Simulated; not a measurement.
All numbers below come from an electronic-structure code, DFT PBE, scalar-relativistic, plane waves, PAW. All cells share a 420 eV cutoff and Γ-centred k meshes spaced about 0.3 Å⁻¹ or finer (0.25 for metals, 2π included). No spin polarisation.

All energies are static (0 K, no zero-point motion).

Compare these two cells of Al3N, each relaxed at this level.

A. Space group Cmcm (No. 63), orthorhombic, a = 2.813 Å, b = 10.791 Å, c = 7.242 Å. Al on a site of symmetry m is surrounded by 2 N at 1.99 Å; Al on a site of symmetry m2m is surrounded by 1 N at 1.97 Å; N is surrounded by 5 Al at 1.97–1.99 Å.

B. Space group P3m1 (No. 156), trigonal, a = 3.064 Å, c = 7.031 Å. Al on its first site has 3 N at 1.90 Å and 9 Al at 2.95–3.06 Å; around Al on its second site lie 1 N at 1.90 Å and 3 Al at 2.73 Å; Al on its third site is surrounded by 3 Al at 2.73 Å, 9 Al at 2.95–3.06 Å and 3 N at 3.53 Å; N has 4 Al at 1.90 Å, 6 N at 3.06 Å and 12 Al at 3.53–3.61 Å.

Problem. Which would you expect to be lower, and how large is the difference?

Solution. B is lower, by 105 meV/atom. A has space group Cmcm (No. 63), 13.7 Å³/atom and no gap on its mesh; B has space group P3m1 (No. 156), 14.3 Å³/atom and no gap. Counting Al atoms around N (those within 1.25 times the shortest such distance or 1.15 times the sum of covalent radii), A has N 5 and B has N 4. The lower one is the more open, so pressure narrows the difference. Both come from trial cells of a structure search, whose lowest cell (R3m, 14.3 Å³/atom) lies 93 meV/atom below the lower of the two.

Trial moments fell under 0.15 μB along the way in Cmcm and P3m1; another start might hold them. With atoms moved at random, B ended within 5 meV/atom of its own energy, in a cell of lower symmetry. Other cells relaxed within their symmetry can be saddle points. Some types were kept out of the candidates beforehand, so the set may lack a known form.

Wall-clock times with 4 to 8 atoms in the input, where recorded: PBE single point (4 runs), 7.5 to 20 s each; PBE cell relaxation (3 runs), 53 s to 3.2 min each. They ran on one thread of Intel Xeon at 2.7 GHz. Launch command: `dft run input.yaml --threads 1 --pin off --max-ram 2560MiB --backend cpu --events-out ev --progress --plain --runs-dir out`. Each time covers all that its run computed. The hosts were shared with other jobs. The program was a development build.
